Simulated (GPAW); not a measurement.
# CuO (P4_2/mmc) in GPAW: notebook, part 2 of 2

GPAW 26.7.0. The steps go on from the part before.

**4. Band structure, r2SCAN**

Input file run.py:

```python
from ase import Atoms
from ase.dft.bandgap import bandgap
from ase.io import write
from ase.units import GPa
from gpaw import GPAW, PW

atoms = Atoms(['Cu', 'Cu', 'O', 'O'],
              cell=[[3.42205097, 0.0, 0.0],
                    [0.0, 3.42205097, 0.0],
                    [0.0, 0.0, 4.26046148]],
              scaled_positions=[[0.0, 0.5, 0.0],
                                [0.5, 0.0, 0.5],
                                [0.0, 0.0, 0.25],
                                [0.0, 0.0, 0.75]],
              pbc=True)

calc = GPAW(mode=PW(800),
            xc='MGGA_X_R2SCAN+MGGA_C_R2SCAN',
            kpts={'size': (6, 6, 5), 'gamma': True},
            occupations={'name': 'fermi-dirac', 'width': 0.05},
            nbands=33,
            convergence={'density': 1e-05, 'energy': 1e-05},
            maxiter=150,
            txt='gpaw.txt')
atoms.calc = calc
energy = atoms.get_potential_energy()
forces = atoms.get_forces()
stress = atoms.get_stress()
calc.write('gs.gpw')
write('result.traj', atoms)
print(f'Energy: {energy:.6f} eV')
print('Forces (eV/A):')
print(forces.round(4))
print('Stress (GPa):', (stress / GPa).round(3))
print('Fermi level:', round(calc.get_fermi_level(), 4), 'eV')
print(f'Gap: {bandgap(calc)[0]:.4f} eV, direct: {bandgap(calc, direct=True)[0]:.4f} eV')

path = atoms.cell.bandpath('GXMGZRAZ,XR,MA', npoints=80, eps=1e-4)
bs_calc = calc.fixed_density(kpts=path, symmetry='off', nbands=47,
                             convergence={'bands': 'CBM+6.0', 'eigenstates': 1e-6}, txt='bands.txt')
bs = bs_calc.band_structure()
bs.write('bs.json')
print(f'Gap on the path: {bandgap(bs_calc)[0]:.4f} eV')
```

Potentials or basis: GPAW PAW data sets (gpaw-data 1.2.1), pw.

Run with:

```
$ OMP_NUM_THREADS=1 python run.py
```

gpaw.txt:

```text
__  _  _
 | _ |_)|_||  |
 |__||  | ||/\| - 26.7.0

Input parameters:
  mode=PW(ecut=800.0),
  convergence={'density': 1e-05, 'energy': 1e-05},
  kpts=MonkhorstPack(size=(6, 6, 5), gamma=True),
  maxiter=150,
  nbands=33,
  occupations=Occupations(name='fermi-dirac', width=0.05),
  xc=XC(name='MGGA_X_R2SCAN+MGGA_C_R2SCAN')

Diagonalizing LCAO Hamiltonian
Converting LCAO to pw mode
   .-------.
  /|       |
 * |       |
 O |       |
 | |       |
 | .-Cu----.
 OCu      /
 *-------*

Atoms  # Å, Bohr magnetons
|   | symbol |        x |        y |        z |    initial magnetic moments |
|---|--------|----------|----------|----------|-----------------------------|
| 0 |     Cu | 0.000000 | 1.711025 | 0.000000 | ( 0.0000,  0.0000,  0.0000) |
| 1 |     Cu | 1.711025 | 0.000000 | 2.130231 | ( 0.0000,  0.0000,  0.0000) |
| 2 |      O | 0.000000 | 0.000000 | 1.065115 | ( 0.0000,  0.0000,  0.0000) |
| 3 |      O | 0.000000 | 0.000000 | 3.195346 | ( 0.0000,  0.0000,  0.0000) |

Unit cell  # Å
| periodic |        x |        y |        z |  lengths |    angles |
|----------|----------|----------|----------|----------|-----------|
|      yes | 3.422051 | 0.000000 | 0.000000 | 3.422051 | 90.000000 |
|      yes | 0.000000 | 3.422051 | 0.000000 | 3.422051 | 90.000000 |
|      yes | 0.000000 | 0.000000 | 4.260461 | 4.260461 | 90.000000 |

Number of symmetries: 8
Symmetry operations  # r_c * U_cc + t_c -> r_c
|   | kind |            matrix            |
|---|------|------------------------------|
| 0 |  E   |  1, 0, 0,  0, 1, 0,  0, 0, 1 |
[... 138 lines left out ...]

SCF iterations
|iter     | |      energy | eigst |  dens |
|---------|-|-------------|-------|-------|
|iter:   1| |  -45.312301 | +0.14 |       |
|iter:   2| |  -35.547337 | -0.95 | -0.85 |
|iter:   3| |  -32.766779 | -1.35 | -0.96 |
|iter:   4| |  -32.914624 | -2.62 | -1.53 |
|iter:   5| |  -32.943615 | -2.81 | -1.60 |
|iter:   6| |  -32.948423 | -3.04 | -1.94 |
|iter:   7| |  -32.948556 | -4.39 | -2.48 |
|iter:   8| |  -32.947936 | -4.91 | -2.59 |
|iter:   9| |  -32.947648 | -4.82 | -2.76 |
|iter:  10| |  -32.947653c| -6.47 | -3.71 |
|iter:  11| |  -32.947656c| -7.07 | -3.92 |
|iter:  12| |  -32.947655c| -8.07c| -4.42 |
|iter:  13| |  -32.947655c| -8.33c| -5.30c|

Converged in 13 steps
Energy contributions relative to reference atoms: (reference = -94124.608285)

Energy contributions:
  Kinetic:          11.656786
  Coulomb:         -16.092949
  Zero:              0.459590
  External:          0.000000
  Xc:              -28.962562
  Entropy:          -0.017039
  Spinorbit:         0.000000
  ----------------------------
  Free energy:     -32.956174
  Extrapolated:    -32.947655

dipole moment: (-26.622257, -26.622256, -9.118421)  # |e|*Ang

Fermi level: 4.464
Eigenvalues  # (at kpt = [0.000, 0.000, 0.000])
| band index |      eig [eV] | occ [0-2] |
|------------|---------------|-----------|
|          0 |       -16.718 |     2.000 |
|        ... |               |           |
|          7 |         0.785 |     2.000 |
|          8 |         1.580 |     2.000 |
|          9 |         1.820 |     2.000 |
|         10 |         1.971 |     2.000 |
|         11 |         2.107 |     2.000 |
|         12 |         2.107 |     2.000 |
[... 8 lines left out ...]
|         21 |        14.381 |     0.000 |
|         22 |        16.239 |     0.000 |
|        ... |               |           |
|         32 |        28.998 |     0.000 |

No gap
No difference between direct/indirect transitions

Forces  # eV/Ang
|        x |       y |        z |
|----------|---------|----------|
| -0.00000 | 0.00000 |  0.00000 |  # Cu   0
| -0.00000 | 0.00000 |  0.00000 |  # Cu   1
|  0.00000 | 0.00000 |  0.00001 |  # O    2
|  0.00000 | 0.00000 | -0.00001 |  # O    3

Stress tensor  # eV/Ang^3
|        x |        y |         z |
|----------|----------|-----------|
| 0.120262 | 0.000000 |  0.000000 |
| 0.000000 | 0.120261 |  0.000000 |
| 0.000000 | 0.000000 | -0.119366 |

# Writing to gs.gpw (mode='')
```

stdout:

```text
Energy: -32.947655 eV
Forces (eV/A):
[[-0.  0.  0.]
 [-0.  0.  0.]
 [ 0.  0.  0.]
 [ 0.  0. -0.]]
Stress (GPa): [ 19.268  19.268 -19.124   0.      0.      0.   ]
Fermi level: 4.4641 eV
Gap: 0.0000 eV, direct: 0.0000 eV
Gap on the path: 0.0000 eV
```

What came out:

```
Free energy             : -32.9562 eV
Pressure                : -6.5 GPa
Band gap along the path : none (metal or under the smearing width)
```

Levels at the corners of the path, in eV from the Fermi level:
| point | band 14 | band 15 | band 16 | band 17 | band 18 | band 19 | band 20 | band 21 |
| --- | --- | --- | --- | --- | --- | --- | --- | --- |
| Γ | -2.33 | -1.35 | 0.45 | 0.70 | 0.72 | 0.72 | 6.53 | 7.72 |
| X | -1.91 | -1.83 | -1.80 | 0.62 | 1.00 | 4.06 | 4.47 | 6.89 |
| M | -2.20 | -1.74 | -1.56 | -1.56 | 1.04 | 1.39 | 8.46 | 8.46 |
| Γ | -2.33 | -1.35 | 0.45 | 0.70 | 0.72 | 0.72 | 6.53 | 7.72 |
| Z | -2.01 | -1.72 | -1.72 | 0.03 | 0.03 | 2.50 | 2.50 | 10.28 |
| R | -2.26 | -1.87 | -1.87 | -0.73 | 0.47 | 4.18 | 5.51 | 6.40 |
| A | -1.84 | -1.69 | -1.69 | -1.11 | -1.11 | 3.80 | 3.80 | 8.94 |
| Z | -2.01 | -1.72 | -1.72 | 0.03 | 0.03 | 2.50 | 2.50 | 10.28 |
| X | -1.91 | -1.83 | -1.80 | 0.62 | 1.00 | 4.06 | 4.47 | 6.89 |
| R | -2.26 | -1.87 | -1.87 | -0.73 | 0.47 | 4.18 | 5.51 | 6.40 |
| M | -2.20 | -1.74 | -1.56 | -1.56 | 1.04 | 1.39 | 8.46 | 8.46 |
| A | -1.84 | -1.69 | -1.69 | -1.11 | -1.11 | 3.80 | 3.80 | 8.94 |

Caveat: with this Cu data set, volumes or pressures lay over 1.5 % or 2 GPa off other programs in two to four cells of ten; the PAW data sets were made with another functional, which shifts forces and pressure a little; the run has no spin polarisation; semilocal functionals often make such compounds metallic where correlation or magnetic order opens a gap, which also shifts bond lengths.

**5. Band structure, AM05**

run.py: that of step 4 with these lines changed.

```diff
@@ -4,3 +4,5 @@
 from ase.units import GPa
-from gpaw import GPAW, PW
+from gpaw import GPAW, PW, setup_paths
+
+setup_paths.insert(0, '.')
 
@@ -17,3 +19,3 @@
 calc = GPAW(mode=PW(800),
-            xc='MGGA_X_R2SCAN+MGGA_C_R2SCAN',
+            xc='AM05',
             kpts={'size': (6, 6, 5), 'gamma': True},
```

Potentials or basis: PAW data sets generated in the run's folder for this functional, pw.

Run with:

```
$ gpaw-setup -f AM05 Cu O
$ OMP_NUM_THREADS=1 python run.py
```

The run converged. Its results:

```yaml
Free_energy: -19.2020 eV
Pressure: -6.9 GPa
Band_gap_along_the_path: none (metal or under the smearing width)
```

Stress tensor (GPa, compression positive):
```
-18.28   0.00   0.00
  0.00 -18.28   0.00
  0.00   0.00  16.00
```

Levels at the corners of the path, in eV from the Fermi level:
```csv
point,band 15,band 16,band 17,band 18,band 19,band 20
Γ,-1.18,0.46,0.56,0.71,0.71,6.17
X,-1.67,-1.66,0.60,0.98,3.86,4.15
M,-1.76,-1.42,-1.42,0.86,1.34,7.93
Γ,-1.18,0.46,0.56,0.71,0.71,6.17
Z,-1.58,-1.58,0.00,0.00,2.29,2.29
R,-1.81,-1.71,-0.68,0.48,3.96,5.20
A,-1.52,-1.52,-1.12,-1.12,3.60,3.60
Z,-1.58,-1.58,0.00,0.00,2.29,2.29
X,-1.67,-1.66,0.60,0.98,3.86,4.15
R,-1.81,-1.71,-0.68,0.48,3.96,5.20
M,-1.76,-1.42,-1.42,0.86,1.34,7.93
A,-1.52,-1.52,-1.12,-1.12,3.60,3.60
```

Caveat: with this Cu data set, volumes or pressures lay over 1.5 % or 2 GPa off other programs in two to four cells of ten; the run has no spin polarisation; semilocal functionals often make such compounds metallic where correlation or magnetic order opens a gap, which also shifts bond lengths.

**6. Overview**

| level | potentials or basis | pressure (GPa) |
| --- | --- | --- |
| LDA | the program's PAW data sets (release 1.2.1) made for this functional, pw | -13.2 |
| PBE | GPAW PAW data sets (gpaw-data 1.2.1), pw | -1.7 |
| r2SCAN | GPAW PAW data sets (gpaw-data 1.2.1), pw | -6.5 |
| AM05 | PAW data sets generated in the run's folder for this functional, pw | -6.9 |

Alike in all rows: task band structure; no spin polarisation; cell as given; k mesh 6 × 6 × 5; cutoff (eV) 800; smearing fermi-dirac 0.05 eV.

Caveats: with this Cu data set, volumes or pressures lay over 1.5 % or 2 GPa off other programs in two to four cells of ten; the run has no spin polarisation; semilocal functionals often make such compounds metallic where correlation or magnetic order opens a gap, which also shifts bond lengths; the PAW data sets were made with another functional, which shifts forces and pressure a little (some runs).

Total energies depend on the potentials used, so only differences within one code and one set of settings carry meaning.
